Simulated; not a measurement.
## K₂CaC₂O₆ — K-41 NMR of the central transition

Cell: an entry of the Crystallography Open Database (COD) whose atoms were relaxed with PBE, the cell held.

```cif
data_K2CaC2O6
_symmetry_space_group_name_H-M 'R-3m:H'
_symmetry_Int_Tables_number 166
_cell_length_a 5.3870
_cell_length_b 5.3870
_cell_length_c 18.1600
_cell_angle_alpha 90.000
_cell_angle_beta 90.000
_cell_angle_gamma 120.000
loop_
_atom_site_label
_atom_site_type_symbol
_atom_site_symmetry_multiplicity
_atom_site_Wyckoff_symbol
_atom_site_fract_x
_atom_site_fract_y
_atom_site_fract_z
K K 6 c 0.0000 0.0000 0.2093
Ca Ca 3 a 0.0000 0.0000 0.0000
C C 6 c 0.0000 0.0000 0.5879
O O 18 h 0.1389 0.8611 0.5874
```

One atom of each set is listed; the run and its k-mesh use a cell of 11 atoms with edges of 6.81, 6.81, 6.81 Å.

All values are calculated (DFT, r2SCAN, plane waves and PAW, scalar-relativistic, 500 eV cutoff, Γ-centred 5×5×5 k-points, Fermi–Dirac smearing 0.02 eV), not measured.

K-41 has I = 3/2 and Q = 73.40 mb (Pyykkö 2018); at 16.4 T its Larmor frequency is ν₀ = 17.9 MHz. Only the quadrupole interaction is simulated: positions count from each site's isotropic chemical shift, and J coupling is left out, as are shift anisotropy and dipolar coupling, which fast spinning averages.

Simulated pattern of one K site (fast magic-angle spinning, Gaussian broadening 2 kHz):

| offset (kHz) | height |
| --- | --- |
| -59.66 | 0 |
| -57.90 | 1 |
| -56.14 | 4 |
| -54.39 | 5 |
| -52.63 | 5 |
| -50.87 | 5 |
| -49.12 | 5 |
| -47.36 | 5 |
| -45.60 | 6 |
| -43.84 | 6 |
| -42.09 | 6 |
| -40.33 | 6 |
| -38.57 | 7 |
| -36.82 | 33 |
| -35.06 | 79 |
| -33.30 | 56 |
| -31.55 | 44 |
| -29.79 | 39 |
| -28.03 | 37 |
| -26.28 | 35 |
| -24.52 | 35 |
| -22.76 | 34 |
| -21.01 | 35 |
| -19.25 | 36 |
| -17.49 | 38 |
| -15.74 | 41 |
| -13.98 | 45 |
| -12.22 | 54 |
| -10.47 | 74 |
| -8.71 | 100 |
| -6.95 | 26 |
| -5.20 | 0 |

Problem. Which |C_Q| and η does the pattern imply?

Solution. The pattern spans 49.2 kHz before broadening and its centre of gravity is at -22.9 kHz, which fixes P_Q; the places of the horns and steps fix η. That gives P_Q = 4.05 MHz, |C_Q| = 4.05 MHz and η = 0.00. The sign of C_Q can't be read from the pattern.

An axis of threefold or higher order runs through K, so V_zz lies along it and η is zero.

The largest force is 0.5 eV/Å, so the atoms aren't at the calculated equilibrium and relaxing them would move these values.

Timing: the run behind this (11 atoms in its input) took 34 s (wall time) on one thread of Arm Neoverse V1. Launch command: `dft run input.yaml --threads 1 --pin off --max-ram 2560MiB --backend cpu --events-out ev --progress --plain --runs-dir out`. The host was shared with other jobs. The program was a development build.
